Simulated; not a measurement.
Al3Sb2P, ordered on the zincblende lattice (P3m1) with 6 atoms a cell, relaxed with r2SCAN. Space group P3m1 (No. 156), trigonal; conventional cell a = 4.203 Å, c = 10.319 Å, 26.31 Å³ an atom. P has 4 Al at 2.38–2.52 Å; Sb has 4 Al at 2.61–2.66 Å; Sb has 4 Al at 2.62–2.66 Å; Al has 3 P at 2.52 Å and 1 Sb at 2.66 Å; Al has 4 Sb at 2.61–2.66 Å; Al has 1 P at 2.38 Å and 3 Sb at 2.62 Å.

```
CELL_PARAMETERS angstrom
4.20269 0.00000 0.00000
-2.10135 3.63964 0.00000
0.00000 0.00000 10.31945
ATOMIC_POSITIONS crystal
P 0.00000 0.00000 0.00043
Sb 0.33333 0.66667 0.32278
Sb 0.66667 0.33333 0.67477
Al 0.33333 0.66667 0.06465
Al 0.66667 0.33333 0.41725
Al 0.00000 0.00000 0.77012
```

The questions ask for values computed with a PAW code on this geometry. (Calculated; non-magnetic; the phase may be known or hypothetical.)

Given (12×12×4 mesh): With r2SCAN the gap is 0.76 eV and direct, at Γ.

Question: How does the gap change from r2SCAN to PBE (12×12×4)?

Answer: With PBE the gap is 0.36 eV and direct, at Γ. The gap differs by -0.40 eV from r2SCAN's.

Question: What does PBE+SOC give for the gap (12×12×4 mesh)?

Answer: PBE+SOC gives a direct gap of 0.16 eV at Γ. Spin-orbit coupling itself accounts for -0.20 eV. The gap differs by -0.60 eV from r2SCAN's.

Question: What does PBE0 give for the gap (6×6×2 mesh)?

Answer: The PBE0 gap is direct at Γ: 1.62 eV. The gap differs by +0.86 eV from r2SCAN's.

Question: Roughly how does the cost of the HSE06 run (6×6×2) compare with r2SCAN's (12×12×4)?

Answer: About 5 times as much (6 core-minutes against 60 core-seconds, on 4 threads of Arm Neoverse V2 (shared host)).

Only the levels marked +SOC include spin-orbit coupling.

The meshes of the hybrids are coarse, so their gaps aren't converged to the digits shown.
